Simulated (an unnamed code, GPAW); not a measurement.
# Geometry or basis: what sets the conductance of 4,4'-bipyridine between two Ir chains, part 2 of 4

How well does 4,4'-bipyridine between two Ir chains conduct once its atoms have relaxed, and how much do cheaper levels lose?

GPAW 26.7.0 and the unnamed code; unnamed-code plane waves; relaxation of the junction with the lead ends held; PAW set soft_1 (the session's first sound run).

So far. Step 2 (Relaxation): The relaxation lowered the energy of the cell by 1.75 eV.

## Step 3: Plane-wave reference (PBE)

Plane waves give the reference curve, free of the bias of atom-centred orbitals.

This step: unnamed-code plane waves; Landauer transmission by layers, zero bias; PAW set soft_1 (unnamed code).

Contents of input.yaml:

```yaml
crystal:
  lattice:
    - [10.3351028961, 0.0, 0.0]
    - [0.0, 9.0, 0.0]
    - [0.0, 0.0, 45.7280610438]
  atoms:
    - { symbol: Ir, position: [0.5, 0.5, 0.0251486718] }
    - { symbol: Ir, position: [0.5, 0.5, 0.0754460154] }
    - { symbol: Ir, position: [0.5, 0.5, 0.1257433591] }
    - { symbol: Ir, position: [0.5, 0.5, 0.1760407027] }
    - { symbol: Ir, position: [0.5, 0.5, 0.2263380463] }
    - { symbol: Ir, position: [0.5, 0.5, 0.27663539] }
    - { symbol: Ir, position: [0.4257537998, 0.4397654056, 0.3239023941] }
    - { symbol: Ir, position: [0.4978410134, 0.4795808708, 0.3705957158] }
    - { symbol: "N", position: [0.4912021088, 0.4690458928, 0.4193536479] }
    - { symbol: H, position: [0.6898336435, 0.5078246649, 0.4222494846] }
    - { symbol: H, position: [0.2940124265, 0.4295386911, 0.424582353] }
    - { symbol: C, position: [0.6024349849, 0.4894118845, 0.4351195812] }
    - { symbol: C, position: [0.3842622649, 0.4469293802, 0.4364226734] }
    - { symbol: C, position: [0.6098579718, 0.4887352108, 0.4655964591] }
    - { symbol: C, position: [0.3848869347, 0.4457125371, 0.4669375232] }
    - { symbol: H, position: [0.7050857171, 0.508126713, 0.4751019033] }
    - { symbol: H, position: [0.292245871, 0.425734801, 0.4776321028] }
    - { symbol: C, position: [0.4995601573, 0.4671587262, 0.4836711362] }
    - { symbol: C, position: [0.5037226977, 0.4676448543, 0.5164052043] }
    - { symbol: H, position: [0.7137700511, 0.4536388129, 0.522437368] }
    - { symbol: H, position: [0.2955360989, 0.4815920288, 0.5249195662] }
    - { symbol: C, position: [0.6197712211, 0.461524427, 0.5331335953] }
    - { symbol: C, position: [0.3920013136, 0.4749315232, 0.534454972] }
    - { symbol: C, position: [0.6202949468, 0.463102652, 0.5636542862] }
    - { symbol: C, position: [0.3992182304, 0.4768306833, 0.5649256516] }
    - { symbol: H, position: [0.7115141052, 0.4576453491, 0.575555694] }
    - { symbol: H, position: [0.3106177329, 0.4837503722, 0.5778087513] }
    - { symbol: "N", position: [0.5118103443, 0.4712302742, 0.5807008] }
    - { symbol: Ir, position: [0.5036768113, 0.4809761267, 0.629506982] }
    - { symbol: Ir, position: [0.5811159344, 0.4535242394, 0.6761089158] }
    - { symbol: Ir, position: [0.5, 0.5, 0.72336461] }
    - { symbol: Ir, position: [0.5, 0.5, 0.7736619537] }
    - { symbol: Ir, position: [0.5, 0.5, 0.8239592973] }
    - { symbol: Ir, position: [0.5, 0.5, 0.8742566409] }
    - { symbol: Ir, position: [0.5, 0.5, 0.9245539846] }
    - { symbol: Ir, position: [0.5, 0.5, 0.9748513282] }
kpoints:
  mp_grid: { grid: [1, 1, 2] }
hamiltonian:
  xc: pbe
  pseudopotentials: { kind: paw, paw: { folder: soft_1 } }
scf:
  occupations: { method: fermi_dirac, width: 0.1 }
output:
  transmission:
    leads: [[0, 1]]
    e_range: [-2, 2]
    de: 0.025
    kmesh: [1, 1]
    reduced_basis: true
  write_potential: true
  write_density: true
  volumetric_format: npy
```

Started as:

```console
$ dft run input.yaml --threads 4 --pin off --max-ram 8192MiB --backend cpu --events-out ev --progress --plain --runs-dir out
```

Numbers of over 12 decimals in the logs are rounded to 6 here.

Log:

```text
[...]
Crystal: 36 atoms, lattice volume = 4253.438 Å³
Basis set: ecut = 420 eV, 83061 PW (Γ)
Bands: 201, of which v1, the nominal top of the filled ones, is band 165 counted from 1 (164 counted from 0)
Symmetry: 1 space group operations
[...]
k-points: 2
[...]
SCF iter   1: F=—  HF=-194347.346867 eV  |F-HF|=—  |Δ(HF+E_count)|=         —  Δρ=3.24e-2  dr2=6.01e1  ethr=3.10e-3  ⟨swp⟩=8.0  Hψ=1655  notcnv=0  defer=3
[...]
SCF iter  15: F=-194333.195140 eV  HF=-194333.195140 eV  |F-HF|=2.03e-8  |Δ(HF+E_count)|=   1.02e-9  Δρ=6.00e-7  dr2=3.21e-8  ethr=3.03e-11  ⟨swp⟩=15.5  Hψ=1260  notcnv=0
SCF 1 converged in 15 iterations: F = -194333.195140 eV  dr2 = 3.21e-8
[...]
transmission: 57 of 342 steps passed
transmission: 114 of 342 steps passed
[...]
transmission: 342 of 342 steps passed
WARN: The input density's exchange-correlation potential varies sharply where the density is thin. Do not read a vacuum level from v_tot or v_xc, or from such a field of the output density. On a cell that repeats whose density bears no net charge and no dipole along the vacuum's axis use v_es (v_loc + v_h of the components); under efield.dipole_correction with no amplitude use v_es + v_field, which holds any external [...]
SCF converged after 15 iterations
the last check of whether an eigenvalue changes by more than its tolerance under the output density was not made (no_room)
Free energy (F): -194333.195140 eV
[...]
Internal energy: -194331.525509 eV  (E = F + TS)
E sigma→0 (E₀):  -194332.360325 eV
Entropy (-TS):   -1.669631 eV (-46.379 meV/atom)
Fermi energy:    -3.248384 eV
[...]
--- Band table (eV) ---
  k-point 0: bands = [... 161 lower, -3.3656, -3.3547, -3.3109, -3.2857, -3.2264, -3.2208, -3.2108, -3.1719, ... 32 higher]
  k-point 1: bands = [... 161 lower, -3.3545, -3.3240, -3.3099, -3.2948, -3.2257, -3.2221, -3.1743, -3.1470, ... 32 higher]
--- Transmission ---
  basis      : 813 plane waves across, 57 finite elements along
  points     : 1, standing for a mesh of 1 x 1
  filling    : by the input's occupations and mesh, since the crystals that have channels conduct as metals do. If one of these is a semiconductor, that mesh has misplaced its level
  energies   : 161 from -2.000000 to 2.000000 eV about the Fermi level, 0.025000 eV apart; the leads are filled to 0.000000 eV, and channels, transmission and decay are at 0.000000 eV
  crystal 0  : Ir1, at the sites [0, 1], period 2.3000 Å, over 27.60 Å; its Hamiltonian steps by up to 8.0 meV
    offset         : up to 0.0000 Å between an atom of the period and one for which it stands
    filled         : 7.8 meV over the level at which it is neutral
    channels       : 6.000000e0 a spin
    conductance    : 4.8204e14 S/m² at 300 K; may be off by some 0.0 % by where its bands' edges are placed, 0.9 % from the distance to neutral
  junction   : crystal 0 to crystal 0, 0.70 to 44.13 Å
    transmission   : 3.538978e-1 a spin
    error estimate : 1.422544e-4 a spin from the reduction of the transverse basis, at the most 1.549105e-3 at 1.800000 eV
    conductance    : 3.3379e13 S/m² at 300 K (3.3340e13 on every other energy)
    error estimate : 0.1 % from the energy spacing and 0.0 % from band edges of the leads and from resonances (wavevectors taken as independent; lower de), 0.1 % from the reduction of the transverse basis, 7.7 % from the steps of its leads' Hamiltonians or their offsets (lay more layers), 3.4 % from the distance to neutral
    resistance     : 2.7884e-2 Ω µm² beyond half of each lead's own
```

It took 4.6 min on 4 threads of Arm Neoverse V1, shared host; peak memory 7.1 GiB.

Numbers from this step:

| Item | Value |
| --- | --- |
| free energy | -194333.1951 eV |
| lead level | 0 eV from the Fermi level |
| transmission at the Fermi level (one spin) | 0.3539 |
| open channels of the lead at the Fermi level (one spin) | 6 |
| step of the potential along the lead | 8 meV |
| offset of the lead | 0 Å |
| filling of the lead less its bulk value, in size | 7.8 meV |
| conductance | 0.4007 G₀ |

One spin. Transmission, zone mean against energy, zero at the Fermi level:

| energy (eV) | transmission, zone mean |
| --- | --- |
| -2.000 | 0.00612 |
| -1.800 | 0.00466 |
| -1.600 | 0.00373 |
| -1.400 | 0.00340 |
| -1.200 | 0.00206 |
| -1.000 | 0.00128 |
| -0.800 | 0.00311 |
| -0.600 | 0.00734 |
| -0.400 | 0.172 |
| -0.300 | 0.705 |
| -0.200 | 0.480 |
| 0.000 | 0.354 |
| 0.150 | 0.859 |
| 0.200 | 0.824 |
| 0.400 | 0.485 |
| 0.600 | 0.627 |
| 0.700 | 0.990 |
| 0.800 | 0.534 |
| 1.000 | 0.0628 |
| 1.200 | 0.0173 |
| 1.400 | 0.00805 |
| 1.600 | 0.00555 |
| 1.800 | 0.271 |
| 2.000 | 0.00326 |

One spin. The open channels, zone mean by energy, zero at the Fermi level:

energy (eV), open channels, zone mean and a bar from the least value:
```
   -2.000       3.00 
   -1.800       4.00 ##########
   -1.600       4.00 ##########
   -1.400       6.00 ##############################
   -1.200       6.00 ##############################
   -1.000       6.00 ##############################
   -0.800       6.00 ##############################
   -0.600       6.00 ##############################
   -0.400       6.00 ##############################
   -0.200       6.00 ##############################
    0.000       6.00 ##############################
    0.200       4.00 ##########
    0.400       4.00 ##########
    0.600       4.00 ##########
    0.800       4.00 ##########
    1.000       3.00 
    1.200       3.00 
    1.400       3.00 
    1.600       3.00 
    1.800       3.00 
    2.000       3.00
```

Crystal 0, spin -, k parallel (0, 0); distinct values, listed up to 1.5 1/Å. Table of Im kz of the slowest decaying states by energy, zero at the Fermi level:

| energy (eV) | decay 1 (Å⁻¹) | decay 2 (Å⁻¹) | decay 3 (Å⁻¹) | decay 4 (Å⁻¹) |
| --- | --- | --- | --- | --- |
| -2.000 | 0.0349 | 0.549 | 0.550 | 1.32 |
| -1.800 | 0.446 | 0.446 | 1.30 | 1.31 |
| -1.600 | 0.302 | 0.302 | 1.28 | 1.29 |
| -1.400 | 1.26 | 1.27 | 1.33 | 1.43 |
| -1.200 | 1.24 | 1.25 | 1.31 | 1.42 |
| -1.000 | 1.21 | 1.23 | 1.29 | 1.40 |
| -0.800 | 1.19 | 1.21 | 1.27 | 1.38 |
| -0.600 | 1.17 | 1.19 | 1.25 | 1.36 |
| -0.400 | 1.15 | 1.17 | 1.23 | 1.34 |
| -0.200 | 1.13 | 1.14 | 1.21 | 1.32 |
| 0.000 | 1.10 | 1.12 | 1.19 | 1.30 |
| 0.200 | 0.245 | 0.245 | 1.08 | 1.10 |
| 0.400 | 0.368 | 0.368 | 1.06 | 1.08 |
| 0.600 | 0.451 | 0.451 | 1.03 | 1.05 |
| 0.800 | 0.515 | 0.515 | 1.01 | 1.03 |
| 1.000 | 0.0995 | 0.567 | 0.567 | 0.981 |
| 1.200 | 0.199 | 0.611 | 0.955 | 0.977 |
| 1.400 | 0.260 | 0.648 | 0.648 | 0.928 |
| 1.600 | 0.305 | 0.681 | 0.902 | 0.926 |
| 1.800 | 0.341 | 0.709 | 0.874 | 0.899 |
| 2.000 | 0.371 | 0.735 | 0.735 | 0.846 |

Crystal 0, spin -, k parallel (0, 0). Re kz of states that move upwards against energy, zero at the Fermi level:

| energy (eV) | channel 1 (Å⁻¹) | channel 2 (Å⁻¹) | channel 3 (Å⁻¹) | channel 4 (Å⁻¹) | channel 5 (Å⁻¹) | channel 6 (Å⁻¹) |
| --- | --- | --- | --- | --- | --- | --- |
| -2.0000 | -0.681 | -0.680 | 0.708 | - | - | - |
| -1.7500 | -0.640 | -0.639 | 0.291 | 0.729 | - | - |
| -1.5000 | -0.601 | -0.600 | 0.415 | 0.750 | - | - |
| -1.2500 | -0.562 | -0.562 | 0.338 | 0.339 | 0.511 | 0.772 |
| -1.0000 | -0.525 | -0.524 | 0.528 | 0.528 | 0.591 | 0.796 |
| -0.7500 | -0.488 | -0.487 | 0.662 | 0.682 | 0.682 | 0.823 |
| -0.5000 | -0.452 | -0.451 | 0.721 | 0.827 | 0.828 | 0.856 |
| -0.2500 | -0.416 | -0.415 | 0.770 | 0.898 | 0.985 | 0.985 |
| 0.0000 | -0.380 | -0.379 | 0.806 | 0.952 | 1.21 | 1.21 |
| 0.2500 | -0.344 | -0.343 | 0.835 | 1.02 | - | - |
| 0.5000 | -0.307 | -0.307 | 0.859 | 1.09 | - | - |
| 0.7500 | -0.271 | -0.270 | 0.881 | 1.19 | - | - |
| 1.0000 | -0.233 | -0.232 | 0.902 | - | - | - |
| 1.2500 | -0.194 | -0.193 | 0.922 | - | - | - |
| 1.5000 | -0.153 | -0.152 | 0.941 | - | - | - |
| 1.7500 | -0.108 | -0.106 | 0.961 | - | - | - |
| 2.0000 | -0.0492 | -0.0475 | 0.980 | - | - | - |

The electrostatic potential energy of an electron (with the applied field's), less the Fermi level, planar mean oscillates, so the rows of the table below give means over windows of 2.29 Å about each position, cut where the curve ends. Its first 14 maxima inside the range that stand out by 2 % of the span (Å: eV): 2.3: 5.33, 4.6: 5.31, 6.9: 5.29, 9.1: 5.24, 11.4: 5.13, 13.7: 4.78, 15.9: 4.62, 18.1: 4.21, 20.6: 3.15, 22.9: 3.30, 25.2: 3.15, 27.6: 4.21, 29.9: 4.61, 32.0: 4.77. Its first 14 minima: 1.1: 3.68, 3.4: 3.67, 5.7: 3.66, 8.0: 3.63, 10.3: 3.56, 12.7: 3.39, 14.9: 3.19, 17.0: 2.91, 19.7: 1.90, 21.6: 1.65, 24.2: 1.65, 26.0: 1.90, 28.7: 2.91, 30.9: 3.19.

Electrostatic potential energy of an electron (with the applied field's), less the Fermi level, planar mean against z; means over each step:

| z (Å) | electrostatic potential energy of an electron (with the applied field's), less the Fermi level, planar mean (eV) |
| --- | --- |
| 1.15 | 4.49 |
| 3.44 | 4.48 |
| 5.72 | 4.47 |
| 8.02 | 4.44 |
| 10.30 | 4.36 |
| 12.59 | 4.19 |
| 14.88 | 3.95 |
| 17.18 | 3.63 |
| 19.46 | 2.76 |
| 21.75 | 2.41 |
| 24.04 | 2.40 |
| 26.34 | 2.79 |
| 28.62 | 3.63 |
| 30.91 | 3.95 |
| 33.21 | 4.20 |
| 35.50 | 4.36 |
| 37.79 | 4.44 |
| 40.08 | 4.47 |
| 42.37 | 4.48 |
| 44.66 | 4.41 |

The valence density, planar mean oscillates, so the rows of the table below give means over windows of 2.29 Å about each position, cut where the curve ends. Its first 14 maxima inside the range that stand out by 2 % of the span (Å: e/Å³): 1.1: 0.157, 3.4: 0.157, 5.7: 0.157, 8.0: 0.157, 10.3: 0.156, 12.7: 0.156, 14.9: 0.157, 17.0: 0.157, 19.4: 0.108, 21.7: 0.103, 24.0: 0.103, 26.3: 0.109, 28.7: 0.157, 30.9: 0.157. Its first 14 minima: 2.3: 0.0242, 4.6: 0.0242, 6.9: 0.0243, 9.1: 0.0244, 11.4: 0.0247, 13.7: 0.0274, 15.9: 0.0295, 18.1: 0.0141, 20.6: 0.0571, 22.9: 0.0269, 25.2: 0.0571, 27.6: 0.0141, 29.9: 0.0296, 32.0: 0.0274.

The valence density, planar mean by z; means over each step:

| z (Å) | valence density, planar mean (e/Å³) |
| --- | --- |
| 1.15 | 0.0797 |
| 3.44 | 0.0797 |
| 5.72 | 0.0798 |
| 8.02 | 0.0797 |
| 10.30 | 0.0797 |
| 12.59 | 0.0806 |
| 14.88 | 0.0817 |
| 17.18 | 0.0785 |
| 19.46 | 0.0692 |
| 21.75 | 0.0663 |
| 24.04 | 0.0672 |
| 26.34 | 0.0680 |
| 28.62 | 0.0790 |
| 30.91 | 0.0817 |
| 33.21 | 0.0805 |
| 35.50 | 0.0797 |
| 37.79 | 0.0797 |
| 40.08 | 0.0797 |
| 42.37 | 0.0797 |
| 44.66 | 0.0854 |

The largest of the program's own error estimates on the conductance is 7.7 %. T at the Fermi level is 0.354 of 6 open channels a spin, without spin-orbit coupling, which is large for these atoms.

## Step 4: Double-zeta polarised basis

The script solves lead and junction separately, takes H and S in the orbital basis, and joins semi-infinite leads through their self-energies; the dzp basis is the working standard.

This step: GPAW LCAO, PAW setups; Landauer transmission from Green's functions with principal layers (ASE), zero bias (GPAW 26.7.0).

Contents of run.py:

```python
import json
import numpy as np
from ase import Atoms
from ase.transport.calculators import TransportCalculator
from gpaw import GPAW, FermiDirac
from gpaw.lcao.tools import get_lcao_hamiltonian
from scipy.linalg import eigh

# The junction with lead layers at both ends, along the third cell vector
device = Atoms(
    ['Ir', 'Ir', 'Ir', 'Ir', 'Ir', 'Ir', 'Ir', 'Ir', 'N', 'H', 'H', 'C', 'C', 'C', 'C', 'H', 'H', 'C', 'C', 'H', 'H', 'C', 'C', 'C', 'C', 'H', 'H', 'N', 'Ir', 'Ir', 'Ir', 'Ir', 'Ir', 'Ir', 'Ir', 'Ir'],
    positions=[
        [5.16755, 4.50000, 1.15000],
        [5.16755, 4.50000, 3.45000],
        [5.16755, 4.50000, 5.75000],
        [5.16755, 4.50000, 8.05000],
        [5.16755, 4.50000, 10.35000],
        [5.16755, 4.50000, 12.65000],
        [4.40021, 3.95789, 14.81143],
        [5.14524, 4.31623, 16.94662],
        [5.07662, 4.22141, 19.17623],
        [7.12950, 4.57042, 19.30865],
        [3.03865, 3.86585, 19.41533],
        [6.22623, 4.40471, 19.89717],
        [3.97139, 4.02236, 19.95676],
        [6.30294, 4.39862, 21.29082],
        [3.97785, 4.01141, 21.35215],
        [7.28713, 4.57314, 21.72549],
        [3.02039, 3.83161, 21.84119],
        [5.16301, 4.20443, 22.11734],
        [5.20603, 4.20880, 23.61421],
        [7.37689, 4.08275, 23.89005],
        [3.05440, 4.33433, 24.00355],
        [6.40540, 4.15372, 24.37917],
        [4.05137, 4.27438, 24.43959],
        [6.41081, 4.16792, 25.77482],
        [4.12596, 4.29148, 25.83295],
        [7.35357, 4.11881, 26.31905],
        [3.21027, 4.35375, 26.42207],
        [5.28961, 4.24107, 26.55432],
        [5.20555, 4.32879, 28.78613],
        [6.00589, 4.08172, 30.91715],
        [5.16755, 4.50000, 33.07806],
        [5.16755, 4.50000, 35.37806],
        [5.16755, 4.50000, 37.67806],
        [5.16755, 4.50000, 39.97806],
        [5.16755, 4.50000, 42.27806],
        [5.16755, 4.50000, 44.57806]],
    cell=[[10.3351, 0.0, 0.0], [0.0, 9.0, 0.0], [0.0, 0.0, 45.72806]],
    pbc=True)

# One principal layer of the lead: the first 5 atoms of the device
lead = Atoms(
    ['Ir', 'Ir', 'Ir', 'Ir', 'Ir'],
    positions=[
        [5.16755, 4.50000, 1.15000],
        [5.16755, 4.50000, 3.45000],
        [5.16755, 4.50000, 5.75000],
        [5.16755, 4.50000, 8.05000],
        [5.16755, 4.50000, 10.35000]],
    cell=[[10.3351, 0.0, 0.0], [0.0, 9.0, 0.0], [0.0, 0.0, 11.5]],
    pbc=True)

settings = dict(mode='lcao', basis='dzp', xc='PBE', h=0.18,
                occupations=FermiDirac(0.1), maxiter=250,
                mixer=dict(beta=0.1, nmaxold=8, weight=100.0),
                convergence=dict(density=0.0001))
energies = np.arange(-2, 2 + 1e-9, 0.025)
eta = 0.0001
n1, n2 = 1, 1
# k and -k transmit alike, so half of the mesh across the current serves
mesh = [(i, j) for i in range(n1) for j in range(n2) if (i, j) <= (-i % n1, -j % n2)]
weights = np.array([1 if (i, j) == (-i % n1, -j % n2) else 2 for i, j in mesh]) / (n1 * n2)

# [... helper functions left out ...]
fermi_lead = ground_state(lead, (1, 1, 10), 'lead.txt')
fermi_device = ground_state(device, (1, 1, 2), 'device.txt')
# [... loop over the mesh left out, but for ...]
        # Shift the lead onto the potential of the device's first layer
        shift = ((H[:, 0, 0] - H0[:, 0, 0]) / S0[0, 0]).real.mean()
# [...]
kT = 8.617333e-5 * 300
bias = [0.1, 0.2, 0.5, 1.0, 1.5, 2.0]
# [... integrals and printing left out ...]
```

Started as:

```console
$ OMP_NUM_THREADS=1 OPENBLAS_NUM_THREADS=1 python run.py
```

Log:

```text
basis functions: device 628, principal layer 135
Fermi level: lead -4.0759 eV, device -3.5187 eV; lead shifted by -0.0085 eV
largest coupling past the next layer 1.48e-06 eV, largest misfit of the first layer 0.080 eV
  E-E_F (eV)   T (one spin)  [channel counts left out]
    -2.000    5.2380e-03
    -1.975    5.0997e-03
    -1.950    4.9765e-03
    -1.925    4.8650e-03
    -1.900    4.7629e-03
    -1.875    4.6687e-03
    -1.850    4.5809e-03
    -1.825    4.4982e-03
    -1.800    4.4193e-03
    -1.775    4.3432e-03
    -1.750    4.2689e-03
    -1.725    4.1957e-03
    -1.700    4.1231e-03
    -1.675    4.0508e-03
    -1.650    3.9786e-03
    -1.625    3.9069e-03
[...]
1.825    6.4780e-03
     1.850    1.6933e-02
     1.875    1.9266e-03
     1.900    1.1832e-03
     1.925    1.7687e-04
     1.950    7.5160e-05
     1.975    6.3637e-05
     2.000    5.7283e-05
conductance at 300 K: 0.44931 G0 a cell; thermopower -13.14 uV/K
current from the zero-bias T(E) at 0.1 V: 3.5806 uA
current from the zero-bias T(E) at 0.2 V: 7.7956 uA
current from the zero-bias T(E) at 0.5 V: 24.771 uA
current from the zero-bias T(E) at 1.0 V: 39.145 uA
current from the zero-bias T(E) at 1.5 V: 52.606 uA
current from the zero-bias T(E) at 2.0 V: 57.568 uA
```

Numbers from this step:

```yaml
conductance: 0.4493 G₀
largest_coupling_past_the_next_principal_layer: 1.48e-6 eV
largest_misfit_of_the_first_principal_layer: 0.07986 eV
shift_that_aligns_the_lead: -0.008549 eV
basis_functions_of_the_junction: 628
basis_functions_of_a_principal_layer: 135
transmission_at_the_fermi_level_one_spin: 0.4200
```

One spin. Transmission, zone mean against energy, zero at the Fermi level:

| energy (eV) | transmission, zone mean |
| --- | --- |
| -2.000 | 0.00524 |
| -1.800 | 0.00442 |
| -1.600 | 0.00384 |
| -1.400 | 0.00343 |
| -1.200 | 0.00273 |
| -1.000 | 0.00230 |
| -0.800 | 0.00381 |
| -0.600 | 0.00734 |
| -0.400 | 0.0617 |
| -0.250 | 0.938 |
| -0.200 | 0.871 |
| 0.000 | 0.420 |
| 0.125 | 0.874 |
| 0.200 | 0.776 |
| 0.400 | 0.384 |
| 0.600 | 0.642 |
| 0.700 | 0.988 |
| 0.800 | 0.389 |
| 1.000 | 0.0521 |
| 1.200 | 0.0161 |
| 1.400 | 0.00804 |
| 1.600 | 0.00554 |
| 1.800 | 0.00472 |
| 2.000 | 5.7e-5 |

Not self-consistent under bias; the bias window is split evenly. The current through one cell, from the zero-bias transmission by bias:

| bias (V) | current through one cell, from the zero-bias transmission (μA) |
| --- | --- |
| 0.100 | 3.58 |
| 0.200 | 7.80 |
| 0.500 | 24.8 |
| 1.000 | 39.1 |
| 1.500 | 52.6 |
| 2.000 | 57.6 |

Transmission of the three most open eigenchannels against energy, zero at the Fermi level:

| energy (eV) | channel 1 | channel 2 | channel 3 |
| --- | --- | --- | --- |
| -2.000 | 0.00521 | 2.1e-5 | 6.4e-6 |
| -1.800 | 0.00439 | 2.5e-5 | 6.9e-6 |
| -1.600 | 0.00380 | 2.5e-5 | 1.0e-5 |
| -1.400 | 0.00340 | 2.3e-5 | 6.1e-6 |
| -1.200 | 0.00270 | 2.0e-5 | 3.0e-6 |
| -1.000 | 0.00228 | 1.1e-5 | 7.7e-6 |
| -0.800 | 0.00378 | 2.5e-5 | 6.7e-6 |
| -0.600 | 0.00727 | 5.0e-5 | 5.4e-6 |
| -0.400 | 0.0617 | 6.4e-5 | 1.2e-5 |
| -0.200 | 0.871 | 2.2e-5 | 1.2e-5 |
| 0.000 | 0.420 | 2.1e-5 | 1.9e-5 |
| 0.200 | 0.776 | 2.1e-5 | 1.3e-5 |
| 0.400 | 0.384 | 2.2e-5 | 6.6e-6 |
| 0.600 | 0.642 | 2.1e-5 | 3.7e-6 |
| 0.800 | 0.389 | 1.4e-5 | 1.6e-6 |
| 1.000 | 0.0520 | 2.0e-5 | 2.3e-7 |
| 1.200 | 0.0161 | 5.6e-5 | 2.4e-7 |
| 1.400 | 0.00795 | 9.9e-5 | 3.3e-7 |
| 1.600 | 0.00542 | 1.1e-4 | 5.9e-7 |
| 1.800 | 0.00469 | 2.2e-5 | 4.8e-6 |
| 2.000 | 5.7e-5 | 1.8e-10 | 0 |

At the Fermi level T is 0.420 against 0.354 in plane waves. Couplings past the next layer reach 1.5e-6 eV, small enough to drop; the matrix elements of the cell's first layer differ from the bulk lead's by up to 0.080 eV. That layer keeps its own values in the calculation, and only beyond it is the lead taken as perfect. The Fermi levels of lead and junction count from different zeros of potential, one for each periodic cell; with both set to zero, the small remaining shift is what aligns them. Without spin-orbit coupling, which is large for these atoms, channel counts and T are those of the scalar-relativistic bands. By hand: G = 0.4493 × 77.48 μS = 34.8 μS, a resistance of 28.7 kΩ; at 0.1 V a linear junction would pass 3.48 μA, and the integral over the bias window gives 3.58 μA.

(Continued in part 3 of 4.)

[Logs are printed without paths, hosts, clocks, repeated set-up lines and the standing remarks that a program may print on its own settings, such as how far it seeks lower states.]

[Hosts, paths, dates, database ids (printed as entryN), source tags and the programs' standing remarks are cut or masked in the printed files.]
